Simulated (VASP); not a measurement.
# Settings for HfO₂: orbital susceptibility

HfO₂, P4_2/nmc (no. 137), 6 atoms in the cell. PBE, GIPAW shieldings; PAW potentials Hf_pv, O (PBE set). VASP 6.6.1.

Wanted: orbital susceptibility within 0.5 1e-6 cm³ per mole of cells/atom.

POSCAR:
```
HfO2
1.0
    3.5580193300      0.0000000000      0.0000000000
    0.0000000000      3.5580193300      0.0000000000
    0.0000000000      0.0000000000      5.1718612100
Hf O
2 4
Direct
    0.0000000000      0.0000000000      0.0000000000
    0.5000000000      0.5000000000      0.5000000000
    0.0000000000      0.5000000000      0.1972078800
    0.5000000000      0.0000000000      0.3027921200
    0.5000000000      0.0000000000      0.8027921200
    0.0000000000      0.5000000000      0.6972078800
```

The series start from ENCUT (eV): 600; k mesh: 7 × 7 × 5; EDIFF (eV): 1e-8; PREC: Accurate; Projectors: LREAL = F, NLSPLINE = T; LNMR_SYM_RED: yes; ALGO: Normal; ICHIBARE: 2. Each series keeps the choices made before it, and each single choice may use up half of a tolerance.

## ENCUT (eV)

| ENCUT (eV) | Orbital susceptibility (1e-6 cm³ per mole of cells/atom) |
|---|---|
| 400 | -8.92 |
| 500 | -8.86 |
| 600 | -8.85 |
| 700 | -8.85 |
| 800 | -8.85 |
| 1000 (reference) | -8.85 |

Chosen: 400, the loosest value from which every tighter one stays within half of the tolerance.

## k mesh

| k mesh | Orbital susceptibility (1e-6 cm³ per mole of cells/atom) |
|---|---|
| 2 × 2 × 2 | -15.84 |
| 3 × 3 × 2 | -11.77 |
| 3 × 3 × 3 | -10.54 |
| 4 × 4 × 3 | -9.33 |
| 5 × 5 × 4 | -9.03 |
| 7 × 7 × 5 | -8.92 |
| 8 × 8 × 6 | -8.90 |
| 9 × 9 × 7 (reference) | -8.90 |

Chosen: 5 × 5 × 4.

## EDIFF (eV)

| EDIFF (eV) | Orbital susceptibility (1e-6 cm³ per mole of cells/atom) |
|---|---|
| 0.0001 | -9.33 |
| 1e-5 | -11.54 |
| 1e-6 | -8.73 |
| 1e-7 | -9.00 |
| 1e-8 | -9.03 |
| 1e-9 (reference) | -9.04 |

Chosen: 1e-7.

## PREC

| PREC | Orbital susceptibility (1e-6 cm³ per mole of cells/atom) | Time (s) |
|---|---|---|
| Accurate | -9.00 | 58 |
| Normal | -9.00 | 55 |

Chosen: Accurate; no other choice that stays within half of the tolerance saves 30 % of the time.

## Projectors

| Projectors | Orbital susceptibility (1e-6 cm³ per mole of cells/atom) |
|---|---|
| LREAL = F, NLSPLINE = T | -9.00 |
| LREAL = Auto | -8.95 |
| LREAL = F, NLSPLINE = F | -8.76 |

Chosen: LREAL = F, NLSPLINE = T.

## LNMR_SYM_RED

| LNMR_SYM_RED | Orbital susceptibility (1e-6 cm³ per mole of cells/atom) |
|---|---|
| yes | -9.00 |
| no | -9.00 |

Chosen: yes.

## ALGO

| ALGO | Orbital susceptibility (1e-6 cm³ per mole of cells/atom) | Time (s) |
|---|---|---|
| Normal | -9.00 | 58 |
| Fast | -8.93 | 61 |
| All | -9.01 | 60 |

Chosen: Normal.

## ICHIBARE

| ICHIBARE | Orbital susceptibility (1e-6 cm³ per mole of cells/atom) | Time (s) |
|---|---|---|
| 2 | -9.00 | 58 |
| 1 | -9.01 | 37 |

Chosen: 1, the fastest of those that stay within half of the tolerance.

## All choices together

| Input | Orbital susceptibility (1e-6 cm³ per mole of cells/atom) | Time (s) |
|---|---|---|
| defaults but for LCHIMAG and ICHIBARE, on a 5 × 5 × 4 mesh (naive) | -9.14 | 37 |
| chosen settings | -9.01 | 37 |
| reference settings throughout | -8.87 | 1228 |

The tolerance is met.

## The input

INCAR:
```
SYSTEM = HfO2
GGA = PE
PREC = Accurate
ENCUT = 400
EDIFF = 1E-7
LREAL = .False.
LASPH = .True.
ALGO = Normal
NELM = 120
LWAVE = .False.
LCHARG = .False.
LCHIMAG = .True.
LNMR_SYM_RED = .True.
NLSPLINE = .True.
ISMEAR = 0
SIGMA = 0.01
KPAR = 4
ICHIBARE = 1
```

KPOINTS:
```
Automatic mesh
0
Gamma
  5 5 4
  0 0 0
```

Commands:
```
cat potpaw_PBE.64/Hf_pv/POTCAR potpaw_PBE.64/O/POTCAR > POTCAR
mpirun -np 4 vasp_std > vasp.out
```

The naive input happens to agree within the tolerance here, in 37 s.

Limits: The response is non-relativistic, which costs accuracy next to heavy atoms.

The chosen input took VASP 6.6.1 37 s on 4 cores (Intel Xeon 6975P-C (Granite Rapids)), a shared host.

## An input that fails: exact exchange with linear-response shieldings

VASP's message: LCHIMAG=.TRUE. is not yet implemented for hybrid functionals (LHFCALC=.TRUE.). Please set LHFCALC=.FALSE. to use LCHIMAG.

k mesh: 7 × 7 × 5 becomes 2 × 2 × 2.

Changes against the starting input:
```
- NELM = 120
+ NELM = 60
+ LHFCALC = True
+ HFSCREEN = 0.2
```
